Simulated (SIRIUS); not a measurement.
Runs of SIRIUS 7.10.0 on TePt. Symmetry: Pm-3m, No. 221, cubic system. Conventional cell: a = 3.559 Å, b = 3.559 Å, c = 3.559 Å, α = 90.00°, β = 90.00°, γ = 90.00°. Pt (site symmetry m-3m) is surrounded by 8 Te at 3.08 Å. Te (site symmetry m-3m) is surrounded by 8 Pt at 3.08 Å. Measurements of this composition are mostly on another form, of space group No. 166.

```csv
level,gap on the mesh (eV),pressure (GPa)
PW91,none,-9.3
LDA,none,-16.3
WC,none,(a)
BLYP,none,(b)
AM05,none,-14.8
revPBE,none,-8.1
KT2,none,-16.1
RPBE,none,-7.5
PBEsol,none,-14.4
N12,none,-13.6
PBE,none,-9.7
```

Alike in all rows: task single point; potentials or basis PseudoDojo 0.4.1 PBE standard (scalar relativistic); no spin polarisation; cell as given; k mesh 7 × 7 × 7; cutoff (eV) 1152; smearing fermi-dirac 0.05 eV.

Problem. Fill in the values left out.

Solution. (a) -13.7; (b) -1.9.

Caveats: the potentials were made for another functional, which shifts forces and pressure (some runs).

A k mesh can miss the band edges, and the runs leave out spin-orbit coupling on Pt, Te.

A gap of «none» marks a metal or a gap under the smearing width.

Not every run made on this cell is shown here.

Cost: 11 timed runs behind this (inputs of 2 atoms) needed 52 to 58 s of wall time each (median 55 s), on one thread of Arm Neoverse V2. Of these: WC single point, 52 s; BLYP single point, 54 s; PBE single point, 54 s; PW91 single point, 55 s; RPBE single point, 56 s; N12 single point, 58 s. Each time covers all that its run computed. The hosts were shared with other jobs.
